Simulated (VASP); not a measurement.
Runs of VASP 6.6.1 on Ti2Ni. Symmetry: Fm-3m, No. 225, cubic system. The conventional cell has a = 5.719 Å, b = 5.719 Å, c = 5.719 Å, α = 90.00°, β = 90.00°, γ = 90.00°. Ni (site symmetry m-3m) is surrounded by 8 Ti at 2.48 Å. Ti (site symmetry -43m) is surrounded by 4 Ni at 2.48 Å. The cell was built by a generator and needn't be a form met in nature.

| level | smearing | gap on the mesh (eV) | pressure (GPa) |
| --- | --- | --- | --- |
| PBE | tetrahedron | none | 9.0 |
| PBE+D4 | fermi-dirac 0.0302 eV | none | (a) |
| PBE | fermi-dirac 0.0302 eV | none | 9.0 |
| PBE | methfessel-paxton 0.001 eV | none | 8.9 |

Alike in all rows: task single point; potentials or basis VASP PAW PBE potentials, release 64 (Ni, Ti_sv); no spin polarisation; cell as given; k mesh 5 × 5 × 5; cutoff (eV) 520; the mesh is coarse, so values aren't converged.

Question: Fill in the values left out.

Answer: (a) 6.5.

Caveats: all runs use coarse meshes; pairwise dispersion overbinds metals, which lowers pressure and volume (some runs).

A k mesh can miss the band edges.

A gap of «none» marks a metal or a gap under the smearing width.

Not every run made on this cell is shown here.

Wall time of the runs with 3 atoms in the input: PBE single point (3 runs), 10 to 12 s each; PBE+D4 single point, 16 s. They ran on one MPI rank of AMD EPYC 9R45 (Zen 5). Launch command: `mpirun -np 1 vasp_std > vasp.out`. This isn't a like-for-like benchmark. The hosts were shared with other jobs.
